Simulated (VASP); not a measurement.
# SiGe7 (P-43m) in VASP: notebook, part 2 of 2

VASP 6.6.1.

### 3 Relaxation of cell and atoms, PBEsol

This run uses another cell than the first one, of 22.41 Å³/atom, 1.005 times its volume.

INCAR reads:

```
PREC = Accurate
ENCUT = 600
EDIFF = 1E-7
ISMEAR = 0
SIGMA = 0.03
LREAL = F
LASPH = T
NELM = 80
ALGO = Normal
ISIF = 3
LWAVE = F
LCHARG = F
GGA = PS
IBRION = 2
NSW = 90
EDIFFG = -0.005
KPAR = 2
```

KPOINTS reads:

```
Automatic mesh
0
Gamma
  6 6 6
```

POSCAR reads:

```
SiGe7                                   
1.0
    5.6390286139      0.0000000000     -0.0000000000
    0.0000000000     -5.6390286139      0.0000000000
    0.0000000000     -0.0000000000     -5.6390286139
  Ge              Si            
     7     1
Direct
     0.7470785373958322    0.7470785373958322    0.7470785373958322
     0.2529214626041677    0.2529214626041677    0.7470785373958322
     0.2529214626041677    0.7470785373958322    0.2529214626041677
     0.7470785373958322    0.2529214626041677    0.2529214626041677
     0.5000000000000000    0.0000000000000000    0.0000000000000000
     0.0000000000000000    0.5000000000000000    0.0000000000000000
     0.0000000000000000    0.0000000000000000    0.5000000000000000
     0.5000000000000000    0.5000000000000000    0.5000000000000000
```

Potentials or basis: VASP PAW PBE potentials, release 64 (Ge_d, Si).

Run with:

```
$ cat potpaw_PBE.64/Ge_d/POTCAR potpaw_PBE.64/Si/POTCAR > POTCAR
$ mpirun -np 2 vasp_std > vasp.out
```

OUTCAR:

```text
PREC = Accurate
   ENCUT = 600
   EDIFF = 1E-7
   ISMEAR = 0
   LREAL = F
   LASPH = T
   NELM = 80
   ISIF = 3
   GGA = PS
   IBRION = 2
   NSW = 90
   EDIFFG = -0.005

 ion  position               nearest neighbor table
   1  0.747  0.747  0.747-   8 2.41   6 2.45   7 2.45   5 2.45
   2  0.253  0.253  0.747-   8 2.41   6 2.45   7 2.45   5 2.45
   3  0.253  0.747  0.253-   8 2.41   6 2.45   7 2.45   5 2.45
   4  0.747  0.253  0.253-   8 2.41   6 2.45   7 2.45   5 2.45
   5  0.500  0.000  0.000-   1 2.45   2 2.45   3 2.45   4 2.45
   6  0.000  0.500  0.000-   1 2.45   2 2.45   3 2.45   4 2.45
   7  0.000  0.000  0.500-   1 2.45   2 2.45   3 2.45   4 2.45
   8  0.500  0.500  0.500-   1 2.41   2 2.41   3 2.41   4 2.41

  LATTYP: Found a simple cubic cell.
 ALAT       =     5.6390286139

  Lattice vectors:

 A1 = (   5.6390286139,   0.0000000000,   0.0000000000)
 A2 = (   0.0000000000,  -5.6390286139,   0.0000000000)
 A3 = (   0.0000000000,   0.0000000000,  -5.6390286139)

Analysis of symmetry for initial positions (statically):
=====================================================================
 Subroutine PRICEL returns:
 Original cell was already a primitive cell.

 Routine SETGRP: Setting up the symmetry group for a
 simple cubic supercell.

 Subroutine GETGRP returns: Found 24 space group operations
 (whereof 24 operations were pure point group operations)
 out of a pool of 48 trial point group operations.

The static configuration has the point symmetry T_d .

Analysis of symmetry for dynamics (positions and initial velocities):
=====================================================================
 Subroutine PRICEL returns:
 Original cell was already a primitive cell.

 Routine SETGRP: Setting up the symmetry group for a
 simple cubic supercell.

 Subroutine GETGRP returns: Found 24 space group operations
 (whereof 24 operations were pure point group operations)
 out of a pool of 48 trial point group operations.

The dynamic configuration has the point symmetry T_d .

 Subroutine INISYM returns: Found 24 space group operations
 (whereof 24 operations are pure point group operations),
 and found     1 'primitive' translations

----------------------------------------------------------------------------------------

                                     Primitive cell

  volume of cell :     179.3135

  direct lattice vectors                    reciprocal lattice vectors
     5.639028614  0.000000000  0.000000000     0.177335507  0.000000000  0.000000000
     0.000000000 -5.639028614  0.000000000     0.000000000 -0.177335507  0.000000000
     0.000000000  0.000000000 -5.639028614     0.000000000  0.000000000 -0.177335507

  length of vectors
     5.639028614  5.639028614  5.639028614     0.177335507  0.177335507  0.177335507

  position of ions in fractional coordinates (direct lattice)
     0.747078537  0.747078537  0.747078537
     0.252921463  0.252921463  0.747078537
     0.252921463  0.747078537  0.252921463
     0.747078537  0.252921463  0.252921463
     0.500000000  0.000000000  0.000000000
     0.000000000  0.500000000  0.000000000
     0.000000000  0.000000000  0.500000000
     0.500000000  0.500000000  0.500000000

  ion indices of the primitive-cell ions
   primitive index   ion index
                 1           1
                 2           2
                 3           3
                 4           4
                 5           5
                 6           6
                 7           7
                 8           8

----------------------------------------------------------------------------------------

 KPOINTS: Automatic mesh

Automatic generation of k-mesh.
 Grid dimensions read from file:
 generate k-points for:    6    6    6

 Generating k-lattice:

  Cartesian coordinates                     Fractional coordinates (reciprocal lattice)
     0.029555918  0.000000000  0.000000000     0.166666667  0.000000000  0.000000000
     0.000000000 -0.029555918  0.000000000     0.000000000  0.166666667  0.000000000
     0.000000000  0.000000000 -0.029555918     0.000000000  0.000000000  0.166666667

  Length of vectors
     0.029555918  0.029555918  0.029555918

  Shift w.r.t. Gamma in fractional coordinates (k-lattice)
     0.000000000  0.000000000  0.000000000

 Subroutine IBZKPT returns following result:
 ===========================================

 Found     20 irreducible k-points:

 Following reciprocal coordinates:
            Coordinates               Weight
  0.000000  0.000000  0.000000      1.000000
  0.166667  0.000000  0.000000      6.000000
  0.333333  0.000000  0.000000      6.000000
  0.500000  0.000000  0.000000      3.000000
  0.166667  0.166667  0.000000     12.000000
  0.333333  0.166667  0.000000     24.000000
[... 12 lines left out ...]
  0.500000  0.500000  0.333333      6.000000
  0.500000  0.500000  0.500000      1.000000
   k-points           NKPTS =     20   k-points in BZ     NKDIM =     20   number of bands    NBANDS=     61
   number of dos      NEDOS =    301   number of ions     NIONS =      8
   total plane-waves  NPLWV = 110592
   dimension x,y,z NGX =    48 NGY =   48 NGZ =   48
   dimension x,y,z NGXF=    96 NGYF=   96 NGZF=   96
   ions per type =               7   1
   NGX,Y,Z   is equivalent  to a cutoff of  14.15, 14.15, 14.15 a.u.
   NGXF,Y,Z  is equivalent  to a cutoff of  28.30, 28.30, 28.30 a.u.
 SYSTEM =  unknown system
   PREC   = accura    normal or accurate (medium, high low for compatibility)
   ISTART =      0    job   : 0-new  1-cont  2-samecut
   ICHARG =      2    charge: 1-file 2-atom 10-const
   ISPIN  =      1    spin polarized calculation?
   LNONCOLLINEAR =      F non collinear calculations
   LSORBIT =      F    spin-orbit coupling
   LASPH  =      T    aspherical Exc in radial PAW
   ENCUT  =  600.0 eV  44.10 Ry    6.64 a.u.  11.26 11.26 11.26*2*pi/ulx,y,z
   NELM   =     80;   NELMIN=  2; NELMDL= -5     # of ELM steps
   EDIFF  = 0.1E-06   stopping-criterion for ELM
   LREAL  =      F    real-space projection
   EDIFFG = -.5E-02   stopping-criterion for IOM
   NSW    =     90    number of steps for IOM
   IBRION =      2    ionic relax: 0-MD 1-quasi-New 2-CG
   NFREE  =      1    steps in history (QN), initial steepest desc. (CG)
   ISIF   =      3    stress and relaxation
   ISYM   =      2    0-nonsym 1-usesym 2-fastsym
   POTIM  = 0.5000    time-step for ionic-motion
   TEBEG  =    0.0;   TEEND  =   0.0 temperature during run
   PSTRESS=    0.0 pullay stress
   NELECT =     102.0000    total number of electrons
   NUPDOWN=      -1.0000    fix difference up-down
   EMIN   =  10.00;   EMAX   =-10.00  energy-range for DOS
   EFERMI =   0.00;   METHOD = LEGACY
   ISMEAR =     0;   SIGMA  =   0.03  broadening in eV -4-tet -1-fermi 0-gaus
   EFERMI_NEDOS =   21; number of points for ismear=-14 and -15
   IALGO  =     38    algorithm
   IMIX   =      4    mixing-type and parameters
     AMIX     =   0.40;   BMIX     =  1.00
     AMIX_MAG =   1.60;   BMIX_MAG =  1.00
  volume/ion in A,a.u.               =      22.41       151.26
  Fermi-wavevector in a.u.,A,eV,Ry     =   1.356450  2.563320 25.034145  1.839958
  Thomas-Fermi vector in A             =   2.483452
   LORBIT       =      0    0 simple, 1 ext, 2 COOP (PROOUT), +10 PAW based schemes
   GGA     = PS    functional components
   LHFCALC =     F    Hartree Fock is set to
   AEXX    =    0.0000 exact exchange contribution
   IVDW    =     0    specifies the selected vdW correction
   LEPSILON=     F    determine dielectric tensor
   LRPA    =     F    only Hartree local field effects (RPA)
 conjugate gradient relaxation of ions
 non-spin polarized calculation
 Gauss-broadening in eV      SIGMA  =   0.03
  energy-cutoff  :      600.00
  volume of cell :      179.31
 maximum number of plane-waves:      6031
 NGX is ok and might be reduce to    48
   NGX = 23   NGY = 23   NGZ = 23

--------------------------------------- Ionic step        1  -------------------------------------------

 number of electron     101.9999968 magnetization

 Free energy of the ion-electron system (eV)
  ---------------------------------------------------
  ext. energy  EPLUGINS =         0.00000000
  ---------------------------------------------------
  free energy    TOTEN  =       -40.25960373 eV

  energy without entropy =      -40.25960355  energy(sigma->0) =      -40.25960364

------------------------ aborting loop because EDIFF is reached ----------------------------------------

  FORCE on cell =-STRESS in cart. coord.  units (eV):
  Direction    XX          YY          ZZ          XY          YZ          ZX
  --------------------------------------------------------------------------------------
  -------------------------------------------------------------------------------------
  Total       -0.0449361     -0.0449361     -0.0449361      0.0000000     -0.0000000      0.0000000
  in kB       -0.4015069     -0.4015069     -0.4015069      0.0000000     -0.0000000      0.0000000
  external PRESSURE =      -0.4015069 kB  Pullay stress =       0.0000000 kB
[... 195 lines left out ...]
  energy  without entropy=      -40.2596079535  energy(sigma->0) =      -40.25960802

--------------------------------------- Ionic step        6  -------------------------------------------

 number of electron     101.9999970 magnetization

 Free energy of the ion-electron system (eV)
  ---------------------------------------------------
  ext. energy  EPLUGINS =         0.00000000
  ---------------------------------------------------
  free energy    TOTEN  =       -40.25961179 eV

  energy without entropy =      -40.25961166  energy(sigma->0) =      -40.25961172

 E-fermi :   5.0011     XC(G=0): -10.0495

 val. band max:        4.9155290420   @ k =   0.0000   0.0000   0.0000
 cond. band min:       5.0866525722   @ k =   0.5000   0.5000   0.5000
 fundamental gap:      0.1711235303
 Fermi energy:         5.0010910828

 k-point     1 :       0.0000    0.0000    0.0000
  band No.  band energies     occupation
      1     -19.7952      2.00000
      2     -19.7952      2.00000
      3     -19.7952      2.00000
      4     -19.7797      2.00000
      5     -19.7797      2.00000
      6     -19.7797      2.00000
[... 1304 lines left out ...]
  FREE ENERGIE OF THE ION-ELECTRON SYSTEM (eV)
  ---------------------------------------------------
  free  energy   TOTEN  =       -40.2596117932 eV

  energy  without entropy=      -40.2596116553  energy(sigma->0) =      -40.25961172

 reached required accuracy - stopping structural energy minimisation
```

Run time: 8.6 min. Hardware: 2 MPI ranks of Intel Xeon Platinum 8259CL at 2.50GHz (Skylake/Cascade Lake), shared host; peak memory 0.45 GiB.

Results:

```yaml
Free_energy: -40.2596 eV
Relaxed_volume: 22.39 Å³/atom
Relaxed_cell: a = 5.637 Å, b = 5.637 Å, c = 5.637 Å, α = 90.00°, β = 90.00°, γ = 90.00°
Space_group_after_relaxing_to_0.05_Å: P-43m (No. 215)
Energy_gained_by_relaxing: 0.0 meV/atom
Ionic_steps: 6
Pressure_after_relaxing: 0.0 GPa
Band_gap_on_the_k_mesh: 0.17 eV, indirect (least direct gap 0.35 eV)
```

Final structure:
```cif
data_structure
_symmetry_space_group_name_H-M 'P 1'
_symmetry_Int_Tables_number 1
_cell_length_a 5.6373
_cell_length_b 5.6373
_cell_length_c 5.6373
_cell_angle_alpha 90.000
_cell_angle_beta 90.000
_cell_angle_gamma 90.000
_cell_volume 179.15
loop_
_atom_site_label
_atom_site_type_symbol
_atom_site_fract_x
_atom_site_fract_y
_atom_site_fract_z
_atom_site_occupancy
Ge1 Ge 0.74707 0.74707 0.74707 1
Ge2 Ge 0.25293 0.25293 0.74707 1
Ge3 Ge 0.25293 0.74707 0.25293 1
Ge4 Ge 0.74707 0.25293 0.25293 1
Ge5 Ge 0.50000 0.00000 0.00000 1
Ge6 Ge 0.00000 0.50000 0.00000 1
Ge7 Ge 0.00000 0.00000 0.50000 1
Si1 Si 0.50000 0.50000 0.50000 1
```

Levels at points of the mesh, in eV from the valence-band top:
| k point | band 47 | band 48 | band 49 | band 50 | band 51 | band 52 | band 53 | band 54 | band 55 | band 56 |
| --- | --- | --- | --- | --- | --- | --- | --- | --- | --- | --- |
| (0.00, 0.00, 0.00) | -3.00 | -3.00 | 0.00 | 0.00 | 0.00 | 0.35 | 0.55 | 0.55 | 0.65 | 0.65 |
| (0.50, 0.00, 0.00) | -3.88 | -2.08 | -2.08 | -1.94 | -1.94 | 0.87 | 1.06 | 2.70 | 2.80 | 4.25 |
| (0.50, 0.50, 0.00) | -3.79 | -1.55 | -1.55 | -1.47 | -1.33 | 1.75 | 2.07 | 2.07 | 2.08 | 4.61 |
| (0.50, 0.50, 0.50) | -1.31 | -1.31 | -1.31 | -1.26 | -1.26 | 0.17 | 0.17 | 0.17 | 0.65 | 3.43 |

Caveat: the PAW data sets were made with another functional, which shifts forces and pressure a little. A hybrid or GW would open this gap; PBEsol tends to underestimate it.
